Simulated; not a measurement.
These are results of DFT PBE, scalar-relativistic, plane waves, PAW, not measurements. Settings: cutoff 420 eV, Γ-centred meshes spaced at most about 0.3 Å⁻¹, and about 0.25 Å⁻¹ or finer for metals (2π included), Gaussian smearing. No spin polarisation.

These are static total energies at zero pressure.

Task: Order these relaxed structures of Sn₃P₂ by energy, lowest first, with the energy over the lowest of them.
A. Space group P6_3/mmc (No. 194), hexagonal, a = 3.888 Å, c = 18.833 Å. Sn on a site of symmetry -6m2 is surrounded by 6 P at 2.93 Å; Sn on a site of symmetry 3m has 3 P at 2.70 Å; around P lie 3 Sn at 2.70 Å and 3 Sn at 2.93 Å.
B. Space group R-3c (No. 167), trigonal, a = 7.312 Å, c = 17.238 Å. Sn is surrounded by 4 P at 2.79–2.85 Å; P is surrounded by 6 Sn at 2.79–2.85 Å.
C. Space group P-3m1 (No. 164), trigonal, a = 3.969 Å, c = 9.074 Å. Around Sn on a site of symmetry 3m lie 3 P at 2.73 Å; Sn on a site of symmetry -3m has 6 P at 2.87 Å; around P lie 6 Sn at 2.73–2.87 Å.
D. Space group Pn-3m (No. 224), cubic, a = 6.614 Å. Around Sn lie 4 P at 2.86 Å and 4 Sn at 3.31 Å; P has 6 Sn at 2.86 Å.
E. Space group R-3m (No. 166), trigonal, a = 4.035 Å, c = 26.047 Å. Around Sn on a site of symmetry 3m lie 3 P at 2.72 Å; Sn on a site of symmetry -3m has 6 P at 2.90 Å; P is surrounded by 3 Sn at 2.72 Å and 3 Sn at 2.90 Å.

Result: E (0 meV/atom), C (23 meV/atom), A (55 meV/atom), B (225 meV/atom), D (282 meV/atom). Forms: E anti-tetradymite type, R-3m; C P-3m1; A P6_3/mmc; B anti-corundum type, R-3c; D Pn-3m. Counting P atoms around Sn (those within 1.25 times the shortest such distance or 1.15 times the sum of covalent radii; the shortest distance is added where it is long for a bond; a slash parts the counts of unlike sites): E has Sn 3/6; C has Sn 3/6; A has Sn 3/6 from 2.9 Å; B has Sn 4; D has Sn 4. All come from invented guesses.

For metals, differences of a few meV/atom aren't resolved. Cells relaxed within their symmetry can be saddle points. Some types were kept out of the candidates beforehand, so the set may lack a known form.
